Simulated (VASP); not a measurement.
# Zr: core levels, initial state

Zr, slab, 7 atoms in the cell. PBEsol, core levels, initial state; PAW potentials Zr_sv (PBE set).

## Input

INCAR:
```
  GGA = PS
  PREC = Accurate
  ENCUT = 600
  EDIFF = 1E-8
  LREAL = False
  LASPH = True
  ALGO = Normal
  NELM = 120
  LWAVE = False
  LCHARG = False
  ISMEAR = 0
  SIGMA = 0.02
  ICORELEVEL = 1
  KPAR = 4
```

KPOINTS:
```
Automatic mesh
0
Gamma
  19 19 1
  0 0 0
```

POSCAR:
```
Zr
1.0
    3.2319982225      0.0000000000      0.0000000000
   -1.6159991113      2.7989925656      0.0000000000
    0.0000000000      0.0000000000     30.4410000000
Zr
7
Direct
    0.6666666667      0.3333333334      0.2463782399
    0.3333333333      0.6666666666      0.3309188266
    0.6666666667      0.3333333334      0.4154594133
    0.3333333333      0.6666666666      0.5000000000
    0.6666666667      0.3333333334      0.5845405867
    0.3333333333      0.6666666666      0.6690811734
    0.6666666667      0.3333333334      0.7536217601
```

Commands:
```
cat potpaw_PBE.64/Zr_sv/POTCAR > POTCAR
mpirun -np 4 vasp_std > vasp.out
```

## Result

Core levels:

| Atoms | Below the reference (eV) | Shift (eV) |
|---|---|---|
| Zr1, Zr7 | 169.17 | 0.00 |
| Zr2, Zr6 | 168.75 | -0.42 |
| Zr3, Zr5 | 168.78 | -0.40 |
| Zr4 | 168.86 | -0.32 |

Levels are counted from the Fermi level; shells: Zr 3d.

Limits: Levels are depths of Zr 3d below the Fermi level.

VASP 6.6.1 took 335 s on 4 cores (AMD EPYC 9R45 (Zen 5)), a shared host.
